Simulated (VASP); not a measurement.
Here is a VASP 6.6.1 calculation.

Contents of INCAR:

```
SYSTEM = TlBr
ALGO     = Fast           ! electronic algorithm
EDIFF    = 1E-6           ! SCF threshold, eV
ENCUT    = 520            ! plane-wave cutoff, eV
GGA      = PE             ! functional
ISIF     = 2              ! what is computed and relaxed
ISMEAR   = -1             ! smearing method
LASPH    = .True.         ! aspherical terms in the spheres
LCHARG   = .True.         ! write CHGCAR
LELF     = .True.         ! ELF
LREAL    = .False.        ! projectors in reciprocal space
LVHAR    = .True.       
LWAVE    = .False.        ! write WAVECAR
NBANDS   = 17             ! bands
NELM     = 100            ! most SCF steps
PREC     = Accurate       ! precision mode
SIGMA    = 0.02           ! smearing width, eV
```

KPOINTS

```
k-points
0
Gamma
  6 6 6
  0 0 0
```

Contents of POSCAR:

```
TlBr
1.0
    0.0516141384      3.3407209326      3.3407209326
    3.3407209326      0.0516141384      3.3407209326
    3.3923350710      3.3923350710      0.0000000000
Tl Br
1 1
Direct
    0.0000000000      0.0000000000      0.0000000000
    0.5000000000      0.5000000000      0.5000000000
```

Potentials or basis: VASP PAW PBE potentials, release 64 (Tl_d, Br).

Command:

```sh
$ cat potpaw_PBE.64/Tl_d/POTCAR potpaw_PBE.64/Br/POTCAR > POTCAR
$ mpirun -np 1 vasp_std > vasp.out
```

Estimate the band gap on the k mesh.

2.11 eV, indirect (least direct gap 2.17 eV).

What does it give for the pressure?

0.7 GPa.

Stress tensor (GPa, compression positive):
```
 0.70 -0.10  0.00
-0.10  0.70  0.00
 0.00  0.00  0.70
```

Caveat: spin-orbit coupling is left out, which as a rule narrows the gap of such compounds by several tenths of an eV. A k mesh can miss the band edges.

The PBE single point behind this (2 atoms in its input) took 39 s (wall time) on one MPI rank of AMD EPYC 9R14 (Zen 4). The host was shared, so the time is rough.
